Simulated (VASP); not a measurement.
Input of a VASP 6.6.1 run:

File INCAR:

```
PREC = Accurate
ENCUT = 520
EDIFF = 1E-6
ISMEAR = 0
SIGMA = 0.05
LREAL = F
LASPH = T
NELM = 120
ALGO = Fast
ISIF = 2
LWAVE = F
LCHARG = T
ISPIN = 2
MAGMOM = 0.02 0 0
LORBIT = 11
LMAXMIX = 4
LDAU = T
LDAUTYPE = 2
LDAUL = 2 -1
LDAUU = 7 0
LDAUJ = 0 0
LDAUPRINT = 1
GGA = PE
LELF = T
LVHAR = T
```

The input KPOINTS:

```
regular mesh
0
Gamma
  6 6 6
```

POSCAR

```
CrTe2
1.0
    1.9982093500      1.1536667000      6.0413394200
   -1.9982093500      1.1536667000      6.0413394200
    0.0000000000     -2.3073334100      6.0413394200
Cr Te
1 2
Direct
    0.0000000000      0.0000000000      0.0000000000
    0.2520000000      0.2520000000      0.2520000000
    0.7480000000      0.7480000000      0.7480000000
```

Potentials or basis: VASP PAW PBE potentials, release 64 (Cr_pv, Te).

Command:

```console
$ cat potpaw_PBE.64/Cr_pv/POTCAR potpaw_PBE.64/Te/POTCAR > POTCAR
$ mpirun -np 1 vasp_std > vasp.out
```

Estimate the band gap on the k mesh.

none (metal or under the smearing width).

What does it give for the net moment?

0.82 μB per cell.

Estimate the site moments.

Cr +0.92; Te -0.04 μB.

Forces on the atoms (eV/Å):
```
Cr   0.000  0.000  0.000
Te   0.000  0.000 -0.763
Te   0.000  0.000  0.763
```

Caveat: a cell with one magnetic atom can't hold antiferromagnetic order, which such compounds often take; the U is typed as a test and isn't derived for this compound. The state reached can hang on the start; a lower one may exist.

The PBE+U single point behind this (3 atoms in its input) took 9.5 min of wall time on one MPI rank of Intel Xeon 6975P-C (Granite Rapids). The host was shared with other jobs.
